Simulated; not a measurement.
## InH2N: a layer's gap in an electric field

A free-standing slab of InH2N, 4 atoms in a cell of 3.544 × 3.544 Å, 3.54 Å thick (chair type), built from a prototype, its stability not tested in these runs. The program: PBE+D3(BJ), PAW, 420 eV, 9×9×1 mesh. A field x is applied in the vacuum along the normal, atoms held; the gap is the least over mesh and band path.

```
x (V/Å) gap y (eV)
  -0.20       2.330
   0.10       2.253
   0.20       2.212
   0.35           ?
```

Fit y = E0 + c1 x + c2 x² to the other rows, say what c1 and c2 tell, and predict the missing gap.

As many rows as coefficients, so the curve passes through them. y = 2.2863 − 0.29500 x − 0.38333 x². The linear term, -0.295 eV per V/Å, needs a layer whose two sides differ, so that the two edge states have their centres apart along the normal; the quadratic term, -0.38 eV per (V/Å)², is the second-order Stark shift of the two edges, less one from the other; with three rows at these digits it is good to about 0.03. At x = 0.35 the fit asked for gives 2.136 eV. The run gave 2.121 eV, so the fit is 0.015 eV too high, 7.2 % of the span of the series, against an rms of 0.0000 eV on the fitted rows. The row lies outside the fitted range. The records show no cause, and too few rows are left to test a further term.

Semilocal functionals give gaps under the measured ones; changes of the gap mostly carry over better.

Run times: 4 timed runs behind this (PBE+D3(BJ) single point; inputs of 4 atoms) took 11 to 12 s of wall time each, on one thread (processor not recorded). The program was a development build.
